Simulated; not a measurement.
The calculation used an electronic-structure code, DFT PBE, scalar-relativistic, plane waves, PAW, and for the lanthanide a 4f-in-core norm-conserving potential. All cells share a 770 eV cutoff and Γ-centred k meshes spaced about 0.3 Å⁻¹ or finer (0.25 for metals, 2π included). No spin polarisation.

These are static total energies at zero pressure.

Two forms of RbEr3 were relaxed alike.

A.

```
CELL_PARAMETERS angstrom
3.61712 0.00000 0.00000
-1.80856 3.13252 0.00000
0.00000 0.00000 12.91481
ATOMIC_POSITIONS crystal
Rb 0.00000 0.00000 0.00000
Er 0.00000 0.00000 0.50000
Er 0.66667 0.33333 0.29068
Er 0.66667 0.33333 0.70932
```

B.

```
CELL_PARAMETERS angstrom
3.62250 0.00000 0.00000
-1.81125 3.13718 0.00000
0.00000 0.00000 25.84029
ATOMIC_POSITIONS crystal
Rb 0.00000 0.00000 0.00000
Rb 0.00000 0.00000 0.50000
Er 0.33333 0.66667 0.14530
Er 0.66667 0.33333 0.64530
Er 0.33333 0.66667 0.35470
Er 0.66667 0.33333 0.85470
Er 0.33333 0.66667 0.75000
Er 0.66667 0.33333 0.25000
```

Question: Which form is favoured at zero pressure, and by what margin per atom?

Answer: They are level within the accuracy (4 meV/atom apart, with A the lower in these runs). A has Rb and Er ordered on hcp sites, space group P-6m2 (No. 187), 36.6 Å³/atom and no gap on its mesh; B has space group P6_3/mmc (No. 194), 36.7 Å³/atom and no gap. Even the lower one lies +0.29 eV/atom against the reference forms of the elements (uncorrected), so neither is stable at this level. In A, Rb is surrounded by 6 Rb at 3.62 Å and 6 Er at 4.30 Å; around Er on a site of symmetry -6m2 lie 12 Er at 3.42–3.62 Å; Er on a site of symmetry 3m has 9 Er at 3.42–3.62 Å and 3 Rb at 4.30 Å. In B, Rb has 6 Rb at 3.62 Å and 6 Er at 4.30 Å; Er on a site of symmetry 3m has 9 Er at 3.42–3.62 Å and 3 Rb at 4.30 Å; Er on a site of symmetry -6m2 is surrounded by 12 Er at 3.42–3.62 Å. Both come from trial cells of a structure search.

For metals, differences of a few meV/atom aren't resolved. With atoms moved at random, A came back. B had no clear such test and can be a saddle point.

The lanthanide is trivalent by construction, without f bands, f moments or other valences.

Wall-clock times, where recorded: PBE cell relaxation (2 runs, 4 to 8 atoms), 3.2 to 5.7 min each on one thread; PBE phonon run, 12 min on 3 threads. They ran on Arm Neoverse V1. Launch command of the longest: `dft run input.yaml --threads 3 --pin off --max-ram 8448MiB --backend cpu --events-out ev --progress --plain --runs-dir out`. This isn't a like-for-like benchmark. The hosts were shared with other jobs. The program was a development build.
